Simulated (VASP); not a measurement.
Runs of VASP 6.6.1 on Zn (an interface model). The cell holds a interface, 12 atoms: a = 2.686 Å, b = 2.686 Å, c = 29.390 Å, α = 90.00°, β = 90.00°, γ = 120.00°. The cell was built by a generator and needn't be a form met in nature.

```tsv
level	k mesh	smearing	mesh quality	gap on the mesh (eV)	pressure (GPa)	largest force (eV/Å)
PBE+D3(BJ)	20 × 20 × 3	methfessel-paxton 0.1 eV	not flagged	none	-4.6	0.01
PBE	6 × 6 × 1	methfessel-paxton 0.1 eV	coarse	none	0.4	0.01
PBE	20 × 20 × 3	methfessel-paxton 0.1 eV	not flagged	none	-0.3	0.01
PBE	20 × 20 × 3	gaussian 0.6 eV	not flagged	none	(a)	0.02
PBE	29 × 29 × 4	methfessel-paxton 0.1 eV	not flagged	none	-0.3	0.01
```

Alike in all rows: task single point; potentials or basis VASP PAW PBE potentials, release 64 (Zn); no spin polarisation; cell as given; cutoff (eV) 520.

Question: Estimate the missing entries.

Answer: (a) -0.1.

Caveats: some runs use coarse meshes.

A k mesh can miss the band edges.

A gap of «none» marks a metal or a gap under the smearing width.

Not every run made on this cell is shown here.

Wall time of the runs with 12 atoms in the input: PBE+D3(BJ) single point, 6.6 min; PBE single point (4 runs), 33 s to 16 min each. They ran on 4 MPI ranks of Intel Xeon 6975P-C (Granite Rapids). Launch command: `mpirun -np 4 vasp_std > vasp.out`. This isn't a like-for-like benchmark. The hosts were shared, so the times are rough.
